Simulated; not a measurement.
## Ta$_{2}$PN: Seebeck coefficient and carrier response

Method: DFT PBEsol, scalar-relativistic, plane waves, PAW. Settings: 420 eV plane-wave cutoff, Γ-centred 15×15×8 mesh, Fermi-Dirac smearing of 0.15 eV. No spin polarisation.

Equilibrium structure at this level:
```xyz
4
Lattice="3.4081 0.0000 0.0000 -1.7040 2.9515 0.0000 0.0000 0.0000 6.3834" Properties=species:S:1:pos:R:3 pbc="T T T"
Ta    0.0000    1.9677   -0.3762
Ta    1.7040    0.9838    3.6713
P     0.0000    1.9677    2.1517
N     1.7040    0.9838    5.8518
```

The cell was built by swapping an element in a database structure (itself possibly hypothetical) and relaxing; it need not be the stable form of this composition. In a metal these results depend on the k mesh and the smearing. Spin–orbit coupling is left out, which matters for heavy elements.

Constant relaxation time and rigid bands. The levels are interpolated over the whole zone and filled by a Fermi function at the stated temperature, with the chemical potential set by the electron count. Seebeck coefficients of a few μV/K are small differences and uncertain even in sign.

Question: Give the Drude plasma energies, the density of states at the chemical potential and σ/τ at 300 K.

Answer:
```
Plasma energy xx, yy, zz                : 4.00, 4.00, 3.62 eV
Density of states (thermally broadened) : 1.70 states/eV/cell
Conductivity over τ, xx, yy, zz         : 3.3, 3.3, 2.7 ×10²⁰ (Ω·m·s)⁻¹
```

Question: And the Seebeck coefficient (μV/K)?

Answer:
| T (K) | Sxx | Syy | Szz |
| --- | --- | --- | --- |
| 300 | -2.3 | -2.3 | 18.1 |
| 600 | -5.1 | -5.1 | 30.1 |
| 900 | -7.5 | -7.5 | 35.8 |

Timing: 4 timed runs behind this took 1.2 s to 10 min of wall time each, on 1 to 4 threads (processor not recorded). The program was a development build.
